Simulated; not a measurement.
Computed with an electronic-structure code, DFT PBE, scalar-relativistic, plane waves, PAW. Settings: cutoff 420 eV, Γ-centred meshes spaced at most about 0.3 Å⁻¹, and about 0.25 Å⁻¹ or finer for metals (2π included), Gaussian smearing. No spin polarisation in the final relaxations.

These are static total energies at zero pressure. All come from trial cells, and lower structures may exist.

Task: Order these relaxed structures of SiC4 by energy, lowest first, with the energy over the lowest of them.
1.

```
Si C
1.0
     2.41542   -3.58497    0.00000
     2.41542    3.58497    0.00000
    -1.61475    0.00000    3.82345
Si C
1 4
Cartesian
  2.4154 0.0000 0.0000
  -0.1524 0.0000 2.1093
  3.3685 0.0000 1.7142
  2.1327 0.0000 2.3907
  1.0834 0.0000 1.4327
```

2.

```
Si C
1.0
     4.08765    0.00000    0.00000
    -1.92683    3.87782    0.00000
    -0.44474   -1.22904    7.22202
Si C
2 8
Direct
  0.45994 0.22103 0.75934
  0.54006 0.77897 0.24066
  0.89893 0.38606 0.92261
  0.45789 0.44771 0.40665
  0.54211 0.55229 0.59335
  0.10107 0.61394 0.07739
  0.65023 0.90055 0.69399
  0.02222 0.86710 0.19478
  0.97778 0.13290 0.80522
  0.34977 0.09945 0.30601
```

Result: 2 (0 meV/atom), 1 (389 meV/atom). Forms: 2 P-1; 1 C2/m. Counting C atoms around Si (those within 1.25 times the shortest such distance or 1.15 times the sum of covalent radii; a plus sign parts nearer from farther groups): cell 2 has Si 4+1; cell 1 has Si 4+2. Cell 2 and cell 1 both hold C–C chains. Even the lowest lies +0.59 eV/atom against the elements.

No dispersion correction is applied, so the spacing and binding between layers, chains or molecules are poorly described (C2/m), and this can change margins and order among such cells. Cells relaxed within their symmetry can be saddle points. The P-1 cell of SiC4 came from shaking the C2/m one. Some types were kept out of the candidates beforehand, so the set may lack a known form.

Cost: of two of the runs behind this (PBE cell relaxation; inputs of 5 to 10 atoms), the shorter needed 44 s of wall time and the longer 5.7 min, on one thread of Arm Neoverse V1. Launch command: `dft run input.yaml --threads 1 --pin off --max-ram 2560MiB --backend cpu --events-out ev --progress --plain --runs-dir out`. The hosts were shared with other jobs. The program was a development build.
